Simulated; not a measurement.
All numbers below come from an electronic-structure code, DFT PBE, scalar-relativistic, plane waves, PAW. All cells share a 420 eV cutoff and Γ-centred k meshes spaced about 0.3 Å⁻¹ or finer (0.25 for metals, 2π included). No spin polarisation.

These are static total energies at zero pressure.

Two forms of In6As were relaxed alike.

A.

```
In As
1.0
     4.66408    0.00000    0.00000
     0.00000    4.66408    0.00000
     0.00000    0.00000   18.00719
In As
12 2
Cartesian
  2.3320 2.3320 9.0036
  0.0000 0.0000 9.0036
  2.3320 0.0000 11.5280
  0.0000 2.3320 11.5547
  2.3320 2.3320 0.0000
  0.0000 0.0000 0.0000
  2.3320 2.3320 14.1005
  0.0000 0.0000 14.1005
  0.0000 0.0000 3.9067
  2.3320 2.3320 3.9067
  0.0000 2.3320 6.4792
  2.3320 0.0000 6.4525
  2.3320 0.0000 16.2664
  0.0000 2.3320 1.7408
```

B.

```
In As
1.0
     6.30841    0.00000    0.00000
    -3.15421    5.46325    0.00000
     0.00000    0.00000    5.73863
In As
6 1
Direct
  0.38599 0.38599 0.24358
  0.00000 0.61401 0.24358
  0.61401 0.00000 0.24358
  0.00000 0.38599 0.75642
  0.38599 0.00000 0.75642
  0.61401 0.61401 0.75642
  0.00000 0.00000 0.50000
```

Question: Which is lower in energy, and by how much?

Answer: A is lower, by 20 meV/atom. A has space group P4/nmm (No. 129), 28.0 Å³/atom and no gap on its mesh; B has space group P-31m (No. 162), 28.3 Å³/atom and no gap. Counting In atoms around As (those within 1.25 times the shortest such distance or 1.15 times the sum of covalent radii; a plus sign parts nearer from farther groups), A has As 4+4 and B has As 6. In A, around In on a site of symmetry -4m2 lie 12 In at 3.30–3.46 Å; In on a site of symmetry 4mm has 12 In at 3.30–3.47 Å; As is surrounded by 4 In at 2.91 Å and 4 In at 3.18 Å; 3 more sites not described. In B, In is surrounded by 1 As at 2.85 Å and 2 In at 3.14–3.28 Å; As has 6 In at 2.85 Å. Both come from trial cells of a structure search.

The k mesh leaves some 4 meV/atom of noise in the energy of each metallic cell. Cells relaxed within their symmetry can be saddle points.

Timing: of two of the runs behind this (PBE cell relaxation; inputs of 7 to 14 atoms), the shorter needed 2.8 min of wall time and the longer 11 min, on one thread of Intel Xeon at 2.7 GHz. Launch command: `dft run input.yaml --threads 1 --pin off --max-ram 2560MiB --backend cpu --events-out ev --progress --plain --runs-dir out`. The hosts were shared, so the times are rough. The program was a development build.
